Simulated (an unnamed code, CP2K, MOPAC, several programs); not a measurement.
Energy against volume for an ordered 4-atom cell of Ga2AsP on the wurtzite lattice (P3m1), at fixed shape and fractional coordinates, computed by several methods (PBE and r2SCAN, where shown, with plane waves in the unnamed code); the cell shown is that of r2SCAN. With free coordinates or axes held, a curve is too stiff, and on another method's shape its minimum isn't the method's own volume. The symmetry is P3m1 (No. 156, trigonal); a = 3.918 Å, c = 6.459 Å in the conventional setting, 21.47 Å³ an atom. P has 4 Ga at 2.37–2.39 Å; As has 4 Ga at 2.42–2.46 Å; Ga has 1 P at 2.37 Å and 3 As at 2.42 Å; Ga has 3 P at 2.39 Å and 1 As at 2.46 Å. No spin polarisation and no zero-point or thermal motion; the cell was built from a prototype and may be hypothetical. Energies count from each curve's lowest point; fits are third-order Birch-Murnaghan.

```xyz
4
Lattice="3.9184 0.0000 0.0000 -1.9592 3.3934 0.0000 0.0000 0.0000 6.4588" Properties=species:S:1:pos:R:3 pbc="T T T"
P     1.9592    1.1311   -0.0009
As    0.0000    2.2623    3.2219
Ga    1.9592    1.1311    4.0879
Ga    0.0000    2.2623    0.7646
```

Task: PBE, on the shape of its own relaxed cell, gives
```csv
V (Å³/atom),E (meV/atom)
20.899,19.22
21.566,4.53
22.233,0.00
22.900,4.04
23.567,15.31
```
What equilibrium volume and bulk modulus follow?

Result: V₀ = 22.23 Å³ an atom and B₀ = 68 GPa.

Task: PBE/DZVP (CP2K), on the shape of the cell shown, gives
```csv
V (Å³/atom),E (meV/atom)
18.894,164.57
20.182,59.03
21.470,9.33
22.759,0.00
24.047,18.33
```
What equilibrium volume and bulk modulus follow?

Result: V₀ = 22.49 Å³ an atom and B₀ = 65 GPa.

PM7 (MOPAC), on the shape of the cell shown, as a cluster of 72 atoms at the zone centre:
```
V (Å³/atom)  E (meV/atom)
     18.894        977.81
     20.182        562.78
     21.470        282.91
     22.759        103.34
     24.047          0.00
```
The lowest point is an end point, so the minimum isn't bracketed.

Task: r2SCAN, on the shape of its own relaxed cell, gives
```tsv
V (Å³/atom)	E (meV/atom)
20.182	21.48
20.826	5.07
21.470	0.00
22.114	4.56
22.759	17.28
```
What equilibrium volume and bulk modulus follow?

Result: V₀ = 21.47 Å³ an atom and B₀ = 80 GPa.

Task: PBE/SZV (CP2K), on the shape of the cell shown, gives
```tsv
V (Å³/atom)	E (meV/atom)
18.894	255.95
20.182	111.53
21.470	32.02
22.759	0.00
24.047	1.29
```
What equilibrium volume and bulk modulus follow?

Result: V₀ = 23.32 Å³ an atom and B₀ = 66 GPa.

Wall times, where recorded: PBE single point in the unnamed code (5 runs, 4 atoms), 3.1 to 3.3 s each on 2 threads; r2SCAN single point in the unnamed code (5 runs, 4 atoms), 7 to 8.6 s each on 2 threads. They ran on Arm Neoverse V1. The hosts were shared with other jobs. The unnamed code was a development build.
